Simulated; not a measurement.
Method: DFT PBE, scalar-relativistic, plane waves, PAW. All cells share a 420 eV cutoff and Γ-centred k meshes spaced at most about 0.3 Å⁻¹ (about 0.25 or finer for metals, 2π included). No spin polarisation in the final relaxations.

All energies are static (0 K, no zero-point motion).

Two relaxed structures of TaGe4:

A.

```cif
data_structure
_symmetry_space_group_name_H-M 'Pm-3m'
_symmetry_Int_Tables_number 221
_cell_length_a 5.0275
_cell_length_b 5.0275
_cell_length_c 5.0275
_cell_angle_alpha 90.000
_cell_angle_beta 90.000
_cell_angle_gamma 90.000
_cell_volume 127.07
loop_
_atom_site_label
_atom_site_type_symbol
_atom_site_symmetry_multiplicity
_atom_site_Wyckoff_symbol
_atom_site_fract_x
_atom_site_fract_y
_atom_site_fract_z
_atom_site_occupancy
Ta1 Ta 1 b 0.50000 0.50000 0.50000 1
Ge1 Ge 1 a 0.00000 0.00000 0.00000 1
Ge2 Ge 3 c 0.50000 0.50000 0.00000 1
```

B.

```cif
data_structure
_symmetry_space_group_name_H-M 'P-3m1'
_symmetry_Int_Tables_number 164
_cell_length_a 2.9726
_cell_length_b 2.9726
_cell_length_c 12.7240
_cell_angle_alpha 90.000
_cell_angle_beta 90.000
_cell_angle_gamma 120.000
_cell_volume 97.37
loop_
_atom_site_label
_atom_site_type_symbol
_atom_site_symmetry_multiplicity
_atom_site_Wyckoff_symbol
_atom_site_fract_x
_atom_site_fract_y
_atom_site_fract_z
_atom_site_occupancy
Ta1 Ta 1 b 0.00000 0.00000 0.50000 1
Ge1 Ge 2 c 0.00000 0.00000 0.70945 1
Ge2 Ge 2 d 0.33333 0.66667 0.89127 1
```

Problem. Which form is favoured at zero pressure, and by what margin per atom?

Solution. B is lower, by 171 meV/atom. A has space group Pm-3m (No. 221), 25.4 Å³/atom and no gap on its mesh; B has space group P-3m1 (No. 164), 19.5 Å³/atom and no gap. Counting Ge atoms around Ta (those within 1.25 times the shortest such distance or 1.15 times the sum of covalent radii), A has Ta 6 and B has Ta 2. Even the lower one lies +0.47 eV/atom against the reference forms of the elements (uncorrected), so neither is stable at this level. In A, Ta is surrounded by 6 Ge at 2.51 Å; Ge on a site of symmetry m-3m is surrounded by 12 Ge at 3.55 Å (long against covalent radii, as for large ions); around Ge on a site of symmetry 4/mmm lie 2 Ta at 2.51 Å and 12 Ge at 3.55 Å. In B, around Ta lie 2 Ge at 2.67 Å and 6 Ta at 2.97 Å; around Ge on its first site lie 1 Ta at 2.67 Å and 9 Ge at 2.88–2.97 Å; Ge on its second site is surrounded by 9 Ge at 2.88–2.97 Å and 3 Ge at 3.26 Å. Both come from invented guesses. A third cell relaxed alike, in Immm, lies 228 meV/atom below the lower of the two.

Spin–orbit coupling, which can matter for Ta, is left out. Cells relaxed within their symmetry can be saddle points.

Run times: 3 of the runs behind this (PBE cell relaxation; inputs of 5 atoms) took 47 s to 4.5 min of wall time each, on one thread of Arm Neoverse V2. Launch command: `dft run input.yaml --threads 1 --pin off --max-ram 2560MiB --backend cpu --events-out ev --progress --plain --runs-dir out`. The hosts were shared, and the program was a development build.
